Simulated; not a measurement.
# Two states of PdF$_{2}$

```
Pd F
1.0
     5.11975    0.00000    0.00000
     0.00000    5.11975    0.00000
     0.00000    0.00000    3.36548
Pd F
2 4
Direct
  0.00000 0.00000 0.00000
  0.50000 0.50000 0.50000
  0.30400 0.30400 0.00000
  0.69600 0.69600 0.00000
  0.80400 0.19600 0.50000
  0.19600 0.80400 0.50000
```

Single point with PBE, with U_eff = 2.07 eV on Pd d (all-electron-ortho-atomic projectors). Cutoff 420 eV, PAW datasets, 5×5×7 Γ-centred k mesh, fermi-dirac filling (width 0.1 eV).

State A: Pd1 up, Pd2 up (collinear spin). State B: Pd1 down, Pd2 up (collinear spin).

Task: Which state is lower, and how do they differ?

Result: State B is lower by 45.6 meV an atom at zero smearing; in free energy at this smearing B lies -45.1 meV an atom from A.

```csv
state,free energy (meV/atom),largest moment in a small sphere (μB),net moment (μB/cell),gap on mesh (eV),pressure (GPa),largest force (eV/Å)
A,45.1,1.42,3.99,0.27,1.2,0.02
B,0.0,1.32,0.00,1.37,0.1,0.08
```

Origin: a known structure type with other elements, at an estimated volume, so it need not be a known compound. Caveats: an odd or shifted mesh can miss the band edges, so this level's true gap may be smaller; the gap is not wide against the smearing.

Run times: of two timed runs behind this (inputs of 6 atoms), the shorter needed 52 s of wall time and the longer 3.3 min, on one thread of Arm Neoverse V1. Launch command: `dft run input.yaml --threads 1 --pin off --max-ram 2560MiB --backend cpu --events-out ev --progress --plain --runs-dir out`. The hosts were shared, and the program was a development build.
